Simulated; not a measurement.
# LiF and its competing phases

All numbers below come from DFT PBE, scalar-relativistic, plane waves, PAW. Settings: cutoff 420 eV, Γ-centred meshes spaced at most about 0.3 Å⁻¹ (2π included), Gaussian smearing. No spin polarisation.

Energies over the elements count from the elements' standard structures at the same level (F₂ as a molecule), with no fitted energy shifts.

Temperature and zero-point effects are left out.

The competitors are the elements and 1 reference phase of this chemical system (from databases or known types: LiF), relaxed at the same level; other known phases may be missing.

The candidate was reached from: 4-connected net, two elements alternating.

```
Li F
1.0
     5.39429    0.00000    0.00000
     0.00000    5.39429    0.00000
     0.00000    0.00000    5.39429
Li F
8 8
Direct
  0.84438 0.84438 0.84438
  0.65562 0.15562 0.34438
  0.34438 0.65562 0.15562
  0.15562 0.34438 0.65562
  0.34438 0.84438 0.65562
  0.65562 0.34438 0.84438
  0.84438 0.65562 0.34438
  0.15562 0.15562 0.15562
  0.64962 0.64962 0.64962
  0.35038 0.35038 0.35038
  0.14962 0.64962 0.85038
  0.85038 0.14962 0.64962
  0.64962 0.85038 0.14962
  0.85038 0.35038 0.14962
  0.14962 0.85038 0.35038
  0.35038 0.14962 0.85038
```

Question: Is it stable, and against what?

Answer: Not the lowest form: another structure of the same formula lies lower. Its formation energy is -2.865 eV/atom. The lowest competing phase at this composition is this:

```json
{"phase": "LiF", "space group": "P6_3mc (No. 186)", "source": "Materials Project", "share of atoms": "1.0000", "ΔE_f (eV/atom)": "-2.953"}
```

The candidate lies 88 meV/atom above this phase. The candidate matches no cell in the subsets of the Crystallography Open Database and the Materials Project at hand. It is metastable at best. Checks: no imaginary mode at Γ (other wave vectors untested). The Crystallography Open Database lists this formula in another space group (No. 225).
